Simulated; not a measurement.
# GdRh (CsCl type): equation of state and elastic constants

An exercise on one series of results from a longer session: the logs are not shown, and one member is left open.

Method: DFT PBEsol, scalar-relativistic, plane waves, PAW.

1 further run of the same task is left out (it didn't finish).

## Starting point

The structure is cubic, space group Pm-3m (No. 221). The conventional cell has a = 3.405 Å, b = 3.405 Å, c = 3.405 Å, α = 90.00°, β = 90.00°, γ = 90.00°. Gd (site symmetry m-3m) has 8 Rh at 2.95 Å as nearest neighbours. Rh (site symmetry m-3m) has 8 Gd at 2.95 Å as nearest neighbours.

Coordinates:

```cif
data_structure
_symmetry_space_group_name_H-M 'P 1'
_symmetry_Int_Tables_number 1
_cell_length_a 3.4050
_cell_length_b 3.4050
_cell_length_c 3.4050
_cell_angle_alpha 90.000
_cell_angle_beta 90.000
_cell_angle_gamma 90.000
_cell_volume 39.48
loop_
_atom_site_label
_atom_site_type_symbol
_atom_site_fract_x
_atom_site_fract_y
_atom_site_fract_z
_atom_site_occupancy
Gd1 Gd 0.00000 0.00000 0.00000 1
Rh1 Rh 0.50000 0.50000 0.50000 1
```

This cell comes from an earlier session at PBEsol: 19.738 Å³/atom at 0.00 GPa, on a 10×10×10 mesh.

Volume factors to run: 0.980, 1.020, 0.960, 1.040.

The first run:

input.yaml

```yaml
crystal:
  lattice:
    - [3.3821249549, 0.0, 0.0]
    - [0.0, 3.3821249549, 0.0]
    - [0.0, 0.0, 3.3821249549]
  atoms:
    - { symbol: Gd, position: [0.0, 0.0, 0.0], spin: 7.65 }
    - { symbol: Rh, position: [0.5, 0.5, 0.5] }
basis:
  ecutwfc: 420
  ecutrho_ratio: 4
kpoints:
  mp_grid: { grid: [10, 10, 10] }
hamiltonian:
  xc: pbesol
scf:
  occupations: { method: gaussian, width: 0.05 }
output:
  forces: true
  stress: true
  eigenvalues: true
  populations: true
magnetization:
  spin_polarized: true
```

Command:

```bash
dft run input.yaml --threads 4 --pin off --max-ram 4096MiB --backend cpu --events-out ev --progress --plain --runs-dir out
```

Among the steps run: Volume × 0.980; Volume × 1.020; Volume × 0.960; At 1.040 of the relaxed volume.

One table of the session follows, with a row left open; its other results are not shown here.

It belongs to the step «The fit». 

```
volume (Å³/atom)  energy (meV/atom)  pressure (GPa)
          18.949              12.43            5.20
          19.344               3.02            2.46
          19.738               0.00            0.00
          20.133                  ?               ?
          20.528              10.59           -4.17
```

Q: Estimate the row for volume (Å³/atom) = 20.133 from the others.

Worked estimate for «energy (meV/atom)». A straight line through the neighbours (19.738, 0.00) and (20.528, 10.59) gives 0.00 + (10.59 − 0.00) × (20.133 − 19.738) / (20.528 − 19.738) = 5.29; a parabola fitted to 3 rows on both sides gives 2.52.

As computed: energy (meV/atom): 2.74; pressure (GPa): -2.20. In «energy (meV/atom)» the line misses by +2.55 and the parabola by -0.22.

Cost: 6 of the runs behind this (inputs of 2 atoms) needed 6.9 to 85 s of wall time each (median 7.3 s), on 4 threads (processor not recorded). For example: PBEsol single point (4 runs), 6.9 to 7.3 s each; PBEsol elastic-constant run, 85 s. Each time covers all that its run computed. The program was a development build.
